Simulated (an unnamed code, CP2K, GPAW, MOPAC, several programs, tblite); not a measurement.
## Many methods on one cell: NiS2 (3R-MoS2 type)

NiS2 (3R-MoS2 type), relaxed with r2SCAN+rVV10 in the unnamed code, was computed with several methods. Space group R3m (No. 160), trigonal; a = 3.451 Å, c = 14.752 Å in the conventional setting, 16.91 Å³ an atom. Ni has 6 S at 2.27 Å; S has 1 S at 2.18 Å and 3 Ni at 2.27 Å. No spin polarisation and no zero-point or thermal motion; the cell was built from a prototype and may be hypothetical.

```
CELL_PARAMETERS angstrom
1.72553 0.99624 4.91730
-1.72553 0.99624 4.91730
0.00000 -1.99247 4.91730
ATOMIC_POSITIONS crystal
Ni 0.99997 0.99997 0.99997
S 0.40726 0.40726 0.40726
S 0.25944 0.25944 0.25944
```

Gaps and times are for a single point on this cell; volume and bulk modulus come from each method's own relaxation or energy curve at fixed shape, which is too stiff where a cell has free coordinates or axes. Times are rough, from shared hosts (Arm Neoverse V1), and each method has its own mesh and cell size. A double dagger marks a value from a curve with shape and coordinates held. PM7 (MOPAC), GFN1-xTB (tblite), GFN2-xTB (tblite) treat a cluster of cells at its zone centre, which samples few k points: where these miss a band edge, the gap comes out too large for that reason alone. Gaps from k meshes are read at a limited set of points (mesh, symmetry points, PBE's band edges), so each method's own least gap may be somewhat smaller. xTB and the PM methods were fitted mostly to molecules, and can miss a solid's gap by electronvolts. Minimal bases can be far off for gaps. Curves at held shape can't give the bulk modulus of a layered or molecular crystal, so none is listed. The open d shell was run without spin, which may not be the ground state of these methods, hybrids least of all. d marks a direct gap, i an indirect one (no mark: not told apart), a dash a value that wasn't computed or didn't pass its checks.

```
                              method              kind      gap (eV)  own volume (Å³/atom)  bulk modulus (GPa)  atoms computed  processor time
light PBE (260 eV and a coarse mesh)  light plane-wave  overlap 0.57                     –                   –               3           1.9 s
                   GFN1-xTB (tblite)     tight binding             0                17.65‡                   –              81               –
                                 PBE         semilocal  overlap 0.58                     –                   –               3           7.4 s
                   GFN2-xTB (tblite)     tight binding             0                     –                   –              81               –
                      PBE/SZV (CP2K)       small basis  overlap 0.16                     –                   –               3               –
                              r2SCAN         semilocal  overlap 0.47                     –                   –               3            19 s
                     PBE/DZVP (CP2K)       small basis  overlap 0.60                     –                   –               3               –
              PBE/single zeta (GPAW)       small basis  overlap 0.73                     –                   –               3               –
                         PM7 (MOPAC)    semi-empirical          3.64                     –                   –              81               –
```

With PBE and r2SCAN the bands overlap or touch, or nearly. Semilocal functionals can close a real gap, so this doesn't show a metal; small gaps of other methods may in turn close between the points read or with spin-orbit coupling, and the solid may be a semimetal.
